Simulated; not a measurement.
**Elastic constants of CdHg: input and output**

All numbers below come from DFT PBEsol, scalar-relativistic, plane waves, PAW.

It can be run as:
```bash
dft run input.yaml --threads 1 --pin off --backend cpu --events-out ev --progress --plain --runs-dir out  # memory cap (--max-ram) not shown
```

Input (bare energies are in eV):
```yaml
crystal:
  lattice:
    - [3.1719846868, 0.0, 0.0]
    - [0.0, 3.1719846868, 0.0]
    - [0.0, 0.0, 4.3056807484]
  atoms:
    - { symbol: Cd, position: [0.5, 0.5, 0.5] }
    - { symbol: Hg, position: [0.0, 0.0, 0.0] }
basis:
  ecutwfc: 420
kpoints:
  mp_grid: { grid: [14, 14, 10] }
hamiltonian:
  xc: pbesol
scf:
  occupations: { method: fermi_dirac, width: 0.15 }
output:
  forces: true
  stress: true
  eigenvalues: true
elastic:
  mode: clamped_ion
  amplitude: 0.005
```

From the output:
```
--- Elastic constants: 4 strain directions × 4 members + reference (group order 16) ---
  dense FFT box of the reference and of every strained cell: 24×24×30
  strains applied: 11, 33, 23, 12; error gains: componentwise 1.00 (the most a stress slope's error grows in a printed constant), spectral 1.41 (1 for all six strains in a standard setting)
  C = ∂σ_k/∂η_j (tension-positive GPa; Voigt order 11 22 33 23 13 12):
        48.516     58.654     49.227     -0.000      0.000      0.000
        58.654     48.516     49.227     -0.000      0.000      0.000
        49.231     49.231     71.198     -0.000      0.000      0.000
        -0.000      0.000      0.000     -6.360      0.000      0.000
         0.000     -0.000     -0.000     -0.000     -6.360     -0.000
         0.000     -0.000     -0.000      0.000      0.000     12.715
  reference stress σ⁰ (GPa):      0.001      0.001      0.004     -0.000      0.000      0.000
  C* (energy form; C + prestress term) asymmetry max|C*_kj − C*_jk| = 6.466e-3 GPa — a small one proves nothing (zero by symmetry where the batch's group is 432, −43m or m−3m); a large one is finite-difference/SCF noise where every solve ...
  moduli (Voigt/Reuss/Hill, GPa): K = 53.61/52.86/53.24   G = 0.74/-15.75/-7.50   E = -23.62   ν = 0.574
  mechanically stable: NO (min eigenvalue of sym C = -10.14 GPa)
  strain η (Voigt 11):  stress-route row diagonal C_11 = 48.52 GPa, energy-path curvature d²(F+E_count+ΔE)/dδ²/Ω₀ = 48.49 GPa
    cells at ±δ against ±2δ: C11 48.66 and 49.11 GPa, apart by 0.75 % of the column's largest entry
         δ    σ_11 (GPa) F (eV) n_scf n_hpsi n_pw
    -1.000e-2      -0.5298      -21852.1067612      11  201584    858
    -5.000e-3      -0.2518      -21852.1072853       5  162035    858
     5.000e-3       0.2348      -21852.1072929       6  168277    872
     1.000e-2       0.4523      -21852.1068273       9  167901    874
  strain η (Voigt 33):  stress-route row diagonal C_33 = 71.20 GPa, energy-path curvature d²(F+E_count+ΔE)/dδ²/Ω₀ = 71.14 GPa
    cells at ±δ against ±2δ: C23 49.24 and 49.29 GPa, apart by 0.06 % of the column's largest entry
         δ    σ_33 (GPa) F (eV) n_scf n_hpsi n_pw
    -1.000e-2      -0.7259      -21852.1064850      10  109819    856
    -5.000e-3      -0.3566      -21852.1072146       4   65588    860
     5.000e-3       0.3553      -21852.1072094       4   68114    872
     1.000e-2       0.6975      -21852.1064981       8   86216    876
  strain η (Voigt 23):  stress-route row diagonal C_44 = -6.36 GPa, energy-path curvature d²(F+E_count+ΔE)/dδ²/Ω₀ = -6.40 GPa
    cells at ±δ against ±2δ: C44 -6.34 and -6.28 GPa, apart by 0.96 % of the column's largest entry
         δ    σ_23 (GPa) F (eV) n_scf n_hpsi n_pw
    -1.000e-2       0.0628      -21852.1075386       9  274927    864
    -5.000e-3       0.0317      -21852.1074748       5  222466    862
     5.000e-3      -0.0317      -21852.1074748       5  217433    862
     1.000e-2      -0.0628      -21852.1075386       8  233745    864
  strain η (Voigt 12):  stress-route row diagonal C_66 = 12.72 GPa, energy-path curvature d²(F+E_count+ΔE)/dδ²/Ω₀ = 12.69 GPa
    cells at ±δ against ±2δ: C66 12.71 and 12.70 GPa, apart by 0.08 % of the column's largest entry
         δ    σ_12 (GPa) F (eV) n_scf n_hpsi n_pw
    -1.000e-2      -0.1270      -21852.1072816       8  154120    862
    -5.000e-3      -0.0636      -21852.1074098       4  113068    864
     5.000e-3       0.0636      -21852.1074098       4  110124    864
     1.000e-2       0.1270      -21852.1072816       8  137620    862
```

The cell was built by swapping an element in a database structure (itself possibly hypothetical) and relaxing; it need not be the stable form of this composition. In a metal, frequencies and elastic constants depend on the k mesh and the smearing, soft modes and shear constants most. Spin–orbit coupling is left out, which can shift energies with elements as heavy as these.

As the tensor has a negative eigenvalue, the Reuss and Hill moduli of a polycrystal, and E and ν formed from them, have no physical meaning here.

The least eigenvalue is -10.1 GPa; in a metal on this mesh the verdict on stability isn't firm within about 20 GPa or a tenth of the bulk modulus.

Every atom sits on an inversion centre, so no strain shifts the atoms against each other, and clamped-ion and relaxed constants are the same.

Time and hardware: the PBEsol elastic-constant run behind this (2 atoms in its input) took 3.5 min of wall time on one thread (processor not recorded). The program was a development build.
